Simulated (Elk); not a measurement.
## Eigenvalues along a path: a virtual crystal with nuclear charges 30.33

```
cell (Å)
  0.0000 1.9764 1.9764
  1.9764 0.0000 1.9764
  1.9764 1.9764 0.0000
atom  nuclear charge  fractional position
  1  30.33  0.0000 0.0000 0.0000
```

The cell is a prototype at a set volume, not relaxed; it needn't be the stable phase.

All numbers are PBE results (scalar-relativistic) from Elk 11.2.3 (with local patches), with a Γ-centred 17×17×17 k mesh, Fermi–Dirac smearing of 0.082 eV, R·Kmax = 7.5, lmax = 8, sphere radii Z=30.33 2.44 bohr, no spin polarisation. Methods: all-electron APW+lo with Dirac cores.

This run: fcc structure.

Fractional nuclear charges stand for the mean of neighbouring elements (virtual-crystal approximation).

Elk's basis wasn't converged run by run.

Path points, in fractions of the reciprocal vectors: Γ (0.000, 0.000, 0.000), X (0.500, 0.000, 0.500), U (0.625, 0.250, 0.625), K (0.375, 0.375, 0.750), L (0.500, 0.500, 0.500), W (0.500, 0.250, 0.750). The distance column jumps between branches of the path. Levels in eV from the Fermi level; bands 1 to 9, counted from the lowest band of the run. The gap is zero.

```
# k(1/Å) point b1 b2 b3 b4 b5 b6 b7 b8 b9
0.000 Γ -11.07 -9.79 -9.79 -9.79 -9.48 -9.48 17.08 17.08 17.08
0.227 - -10.87 -9.81 -9.76 -9.76 -9.50 -9.47 15.38 15.38 16.45
0.454 - -10.31 -9.88 -9.69 -9.69 -9.51 -9.44 13.15 13.15 14.91
0.681 - -9.97 -9.94 -9.57 -9.57 -9.39 -8.96 11.20 11.20 13.21
0.908 - -10.08 -10.02 -9.44 -9.44 -9.34 -7.57 9.56 9.60 9.60
1.135 - -10.17 -10.14 -9.31 -9.31 -9.30 -5.73 5.88 8.41 8.41
1.362 - -10.24 -10.24 -9.26 -9.21 -9.21 -3.54 2.58 7.67 7.67
1.590 X -10.28 -10.26 -9.25 -9.18 -9.18 -1.77 0.43 7.42 7.42
1.777 - -10.26 -10.23 -9.27 -9.22 -9.18 -1.58 0.53 5.73 7.59
1.964 - -10.21 -10.12 -9.34 -9.32 -9.21 -1.03 0.80 3.15 8.08
2.152 U -10.14 -9.98 -9.50 -9.40 -9.26 -0.16 0.45 1.51 8.89
3.125 K -10.14 -9.98 -9.50 -9.40 -9.26 -0.16 0.45 1.51 8.89
3.336 - -10.05 -9.80 -9.66 -9.48 -9.32 -2.05 1.16 2.31 10.13
3.546 - -9.96 -9.79 -9.67 -9.54 -9.40 -4.33 2.78 3.56 11.70
3.757 - -9.88 -9.87 -9.59 -9.58 -9.49 -6.29 4.69 5.20 13.55
3.968 - -9.89 -9.85 -9.58 -9.58 -9.58 -7.90 6.88 7.22 15.58
4.179 - -9.94 -9.87 -9.66 -9.61 -9.55 -9.04 9.35 9.60 17.31
4.389 - -10.41 -9.83 -9.73 -9.70 -9.52 -9.43 12.09 12.27 17.57
4.600 - -10.89 -9.80 -9.77 -9.77 -9.49 -9.48 15.05 15.10 17.23
4.811 Γ -11.07 -9.79 -9.79 -9.79 -9.48 -9.48 17.08 17.08 17.08
5.040 - -10.86 -9.80 -9.77 -9.77 -9.48 -9.48 14.04 16.43 16.43
5.270 - -10.34 -9.73 -9.73 -9.72 -9.48 -9.48 9.99 15.49 15.49
5.499 - -10.14 -9.72 -9.72 -9.43 -9.43 -8.93 6.19 14.76 14.76
5.729 - -10.18 -9.75 -9.75 -9.34 -9.34 -7.45 2.73 14.32 14.32
5.958 - -10.24 -9.77 -9.77 -9.27 -9.27 -5.54 -0.37 14.11 14.11
6.188 L -10.27 -9.79 -9.79 -9.24 -9.24 -3.60 -2.70 14.05 14.05
6.375 - -10.23 -9.80 -9.76 -9.29 -9.24 -3.41 -2.60 12.55 13.01
6.562 - -10.14 -9.84 -9.69 -9.41 -9.25 -2.86 -2.31 10.04 10.68
6.750 - -10.03 -9.89 -9.58 -9.57 -9.26 -2.01 -1.78 7.56 8.30
6.937 - -9.95 -9.92 -9.70 -9.49 -9.24 -0.98 -0.92 5.29 6.11
7.124 - -9.99 -9.85 -9.79 -9.45 -9.20 0.10 0.35 3.28 4.19
7.312 W -10.01 -9.82 -9.82 -9.45 -9.18 1.28 1.28 1.79 3.05
7.510 - -10.06 -10.01 -9.61 -9.41 -9.18 0.02 1.37 2.79 3.75
7.709 - -10.16 -10.15 -9.40 -9.33 -9.18 -0.94 0.86 4.50 5.07
7.908 - -10.24 -10.23 -9.27 -9.24 -9.18 -1.56 0.54 6.30 6.56
8.106 X -10.28 -10.26 -9.25 -9.18 -9.18 -1.77 0.43 7.42 7.42
```

Time and hardware: the Elk run behind this took 9 s on one thread of Intel Xeon 6975P-C (Granite Rapids). The command was `OMP_NUM_THREADS=1 elk`. The host was shared, so the time is rough.
